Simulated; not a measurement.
These are results of an electronic-structure code, DFT PBE, scalar-relativistic, plane waves, PAW, not measurements. All cells share a 420 eV cutoff and Γ-centred k meshes spaced at most about 0.3 Å⁻¹ (about 0.25 or finer for metals, 2π included). Collinear spin in cells that started with moments and kept them past the coarse steps, no spin elsewhere.

These are static total energies at zero pressure. All come from trial cells, and lower structures may exist.

Task: These unrelaxed guesses for GdTaO₂ are each relaxed within their symmetry. Order them by the energy at which they end, lowest first.
A.

```
CELL_PARAMETERS angstrom
3.04659 0.00000 0.00000
0.00000 3.04659 0.00000
0.00000 0.00000 6.98175
ATOMIC_POSITIONS crystal
Gd 0.50000 0.50000 0.50000
Ta 0.50000 0.50000 0.00000
O 0.50000 0.00000 0.00000
O 0.00000 0.50000 0.00000
```

B.

```
CELL_PARAMETERS angstrom
3.40047 0.00000 0.00000
0.00000 3.40047 0.00000
0.00000 0.00000 4.36902
ATOMIC_POSITIONS crystal
Gd 0.50000 0.50000 0.50000
Ta 0.00000 0.00000 0.00000
O 0.00000 0.00000 0.50000
O 0.50000 0.50000 0.00000
```

C.

```
CELL_PARAMETERS angstrom
3.27991 0.00000 0.00000
0.00000 3.45309 0.00000
0.00000 0.00000 5.83057
ATOMIC_POSITIONS crystal
Gd 0.00000 0.00000 0.00000
Ta 0.50000 0.50000 0.50000
O 0.00000 0.50000 0.74797
O 0.00000 0.50000 0.25203
```

D.

```
CELL_PARAMETERS angstrom
3.99504 0.00000 0.00000
0.00000 3.99504 0.00000
0.00000 0.00000 4.24380
ATOMIC_POSITIONS crystal
Gd 0.50000 0.50000 0.00000
Ta 0.00000 0.00000 0.50000
O 0.00000 0.50000 0.00000
O 0.50000 0.00000 0.00000
```

Result: C (ends in Pmmm, 0 meV/atom), B (ends in P4/mmm, 0.32 eV/atom), A (ends in P4/mmm, 0.70 eV/atom), D (ends in P4/mmm, 0.92 eV/atom).

These runs have no spin–orbit coupling, which can matter for Ta. In such compounds of Gd a zero gap at this level may well be an artefact, since no Hubbard U is applied. The magnetic state reached may not be the lowest. Cells relaxed within their symmetry can be saddle points. Some structure types and database cells were kept out of the candidates from the start, so a known form may be missing.

Cost: 4 of the runs behind this (PBE cell relaxation; inputs of 4 atoms) took 4.4 to 7.8 min of wall time each, on one thread of Arm Neoverse V1. Launch command: `dft run input.yaml --threads 1 --pin off --max-ram 2560MiB --backend cpu --events-out ev --progress --plain --runs-dir out`. The hosts were shared, and the program was a development build.
